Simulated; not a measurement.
A free-standing GeS-type puckered monolayer of GeSe, relaxed with r2SCAN. In-plane lattice: a = 4.727 Å, b = 3.767 Å, γ = 90.0°; thickness between the outer nuclei 2.60 Å. Ge has 3 Se at 2.53–2.56 Å; Se has 3 Ge at 2.53–2.56 Å.

The axes x, y and z are those of this cell:
```
CELL_PARAMETERS angstrom
4.72700 0.00000 0.00000
0.00000 3.76668 0.00000
0.00000 0.00000 28.58980
ATOMIC_POSITIONS crystal
Ge 0.11735 0.00000 0.37784
Se 0.48265 0.50000 0.37239
Ge 0.61735 0.50000 0.28673
Se 0.98265 0.00000 0.29218
```
The sheet repeats along a and b alone.

Unstrained: PBE gives an indirect gap of 1.498 eV, from Γ–X (0.77 of the way from Γ) to Γ–Y (0.76 of the way from Γ); the least direct gap is 1.663 eV at Γ–X (0.77 of the way from Γ). The r2SCAN gap is indirect, 1.786 eV (Γ–X (0.77 of the way from Γ) to Γ–Y (0.75 of the way from Γ)), below the direct gap of 1.981 eV at Γ. The HSE06 gap is indirect, 2.084 eV (Γ–X (0.77 of the way from Γ) to Γ–Y (0.76 of the way from Γ)), below the direct gap of 2.305 eV at Γ–X (0.77 of the way from Γ). The r2SCAN+SOC gap is indirect, 1.757 eV (Γ–X (0.77 of the way from Γ) to Γ–Y (0.76 of the way from Γ)), below the direct gap of 1.959 eV at Γ. Meshes: PBE 6×8×1, r2SCAN 6×8×1, HSE06 4×6×1, r2SCAN+SOC 6×8×1. Strains are changes of length per length. After each strain the atoms were relaxed again with r2SCAN within the symmetry that the strain leaves, so tilts or polar shifts that break it weren't tested; points keep the names that they have in the unstrained zone. Non-magnetic throughout. Whether this structure exists isn't addressed.

**Question.** Apply in-plane biaxial +4.0 %. How far does the gap move, against the unstrained cell?

**Answer.** PBE: the gap goes from 1.498 to 1.554 eV (+0.056 eV); the edges go from Γ–X (0.77) → Γ–Y (0.76) to Γ → Γ–X (0.74). HSE06: the gap goes from 2.084 to 2.230 eV (+0.146 eV); the edges go from Γ–X (0.77) → Γ–Y (0.76) to Γ → Γ–X (0.74). r2SCAN+SOC: the gap goes from 1.757 to 1.847 eV (+0.090 eV); the edges go from Γ–X (0.77) → Γ–Y (0.76) to Γ → Γ–X (0.74).

**Question.** Estimate what in-plane biaxial +1.0 % does to the gap.

**Answer.** PBE: the gap goes from 1.498 to 1.638 eV (+0.140 eV); the edges go from Γ–X (0.77) → Γ–Y (0.76) to Γ–X (0.76) → Γ–Y (0.74). HSE06: the gap goes from 2.084 to 2.240 eV (+0.156 eV); the edges go from Γ–X (0.77) → Γ–Y (0.76) to Γ–X (0.76) → Γ–Y (0.74). r2SCAN+SOC: the gap goes from 1.757 to 1.898 eV (+0.141 eV); the edges go from Γ–X (0.77) → Γ–Y (0.76) to Γ–X (0.76) → Γ–Y (0.74).

**Question.** Apply in-plane biaxial -4.0 %. How far does the gap move, against the unstrained cell?

**Answer.** PBE: the gap goes from 1.498 to 0.813 eV (-0.685 eV); the edges go from Γ–X (0.77) → Γ–Y (0.76) to Γ–X (0.81) → Γ–Y (0.80). HSE06: the gap goes from 2.084 to 1.319 eV (-0.765 eV); the edges go from Γ–X (0.77) → Γ–Y (0.76) to Γ–X (0.81) → Γ–Y (0.80). r2SCAN+SOC: the gap goes from 1.757 to 1.052 eV (-0.705 eV); the edges go from Γ–X (0.77) → Γ–Y (0.76) to Γ–X (0.81) → Γ–Y (0.80).

**Question.** Estimate what in-plane biaxial -1.0 % does to the gap.

**Answer.** PBE: the gap goes from 1.498 to 1.344 eV (-0.154 eV); the edges go from Γ–X (0.77) → Γ–Y (0.76) to Γ–X (0.78) → Γ–Y (0.77). HSE06: the gap goes from 2.084 to 1.912 eV (-0.172 eV); the edges go from Γ–X (0.77) → Γ–Y (0.76) to Γ–X (0.78) → Γ–Y (0.77). r2SCAN+SOC: the gap goes from 1.757 to 1.600 eV (-0.157 eV); the edges go from Γ–X (0.77) → Γ–Y (0.76) to Γ–X (0.78) → Γ–Y (0.77).

**Question.** Apply in-plane biaxial -3.0 %. How far does the gap move, against the unstrained cell?

**Answer.** PBE: the gap goes from 1.498 to 0.998 eV (-0.500 eV); the edges go from Γ–X (0.77) → Γ–Y (0.76) to Γ–X (0.80) → Γ–Y (0.79). HSE06: the gap goes from 2.084 to 1.525 eV (-0.559 eV); the edges go from Γ–X (0.77) → Γ–Y (0.76) to Γ–X (0.80) → Γ–Y (0.79). r2SCAN+SOC: the gap goes from 1.757 to 1.244 eV (-0.513 eV); the edges go from Γ–X (0.77) → Γ–Y (0.76) to Γ–X (0.80) → Γ–Y (0.79).

**Question.** Estimate what in-plane biaxial +3.0 % does to the gap.

**Answer.** PBE: the gap goes from 1.498 to 1.595 eV (+0.097 eV); the edges go from Γ–X (0.77) → Γ–Y (0.76) to Γ → Γ–X (0.76). HSE06: the gap goes from 2.084 to 2.275 eV (+0.191 eV); the edges go from Γ–X (0.77) → Γ–Y (0.76) to Γ → Γ–X (0.76). r2SCAN+SOC: the gap goes from 1.757 to 1.898 eV (+0.141 eV); the edges go from Γ–X (0.77) → Γ–Y (0.76) to Γ → Γ–X (0.76).

**Question.** Estimate what in-plane biaxial -2.0 % does to the gap.

**Answer.** PBE: the gap goes from 1.498 to 1.175 eV (-0.323 eV); the edges go from Γ–X (0.77) → Γ–Y (0.76) to Γ–X (0.79) → Γ–Y (0.78). HSE06: the gap goes from 2.084 to 1.723 eV (-0.361 eV); the edges go from Γ–X (0.77) → Γ–Y (0.76) to Γ–X (0.79) → Γ–Y (0.78). r2SCAN+SOC: the gap goes from 1.757 to 1.426 eV (-0.331 eV); the edges go from Γ–X (0.77) → Γ–Y (0.76) to Γ–X (0.79) → Γ–Y (0.78).

**Question.** Estimate what in-plane biaxial +2.0 % does to the gap.

**Answer.** HSE06: the gap goes from 2.084 to 2.328 eV (+0.244 eV); the edges go from Γ–X (0.77) → Γ–Y (0.76) to Γ → Γ–X (0.76). r2SCAN+SOC: the gap goes from 1.757 to 1.957 eV (+0.200 eV); the edges go from Γ–X (0.77) → Γ–Y (0.76) to Γ → Γ–X (0.76).

Only the levels marked +SOC include spin-orbit coupling.

Where an edge lies off the special points, it is a point of the mesh or the k point where a search put PBE's edge or least direct gap, reused for the other functionals, whose own edges may lie a little apart.

The meshes of the hybrids are coarse, so their gaps aren't converged to the digits shown.

Run times: 27 timed runs behind this (inputs of 4 atoms) took 7.6 to 71 s of wall time each (median 14 s), on 2 threads of AMD EPYC 7R13 (Zen 3), plus one NVIDIA H100 GPU for 18 of the runs. For example: PBE single point (8 runs), 13 to 16 s each on 2 threads; r2SCAN single point, 30 s on 2 threads; HSE06 single point (9 runs), 45 to 71 s each on one NVIDIA H100 GPU, with 2 threads. The times give a sense of scale, and aren't a controlled comparison. The hosts were shared, and the program was a development build.
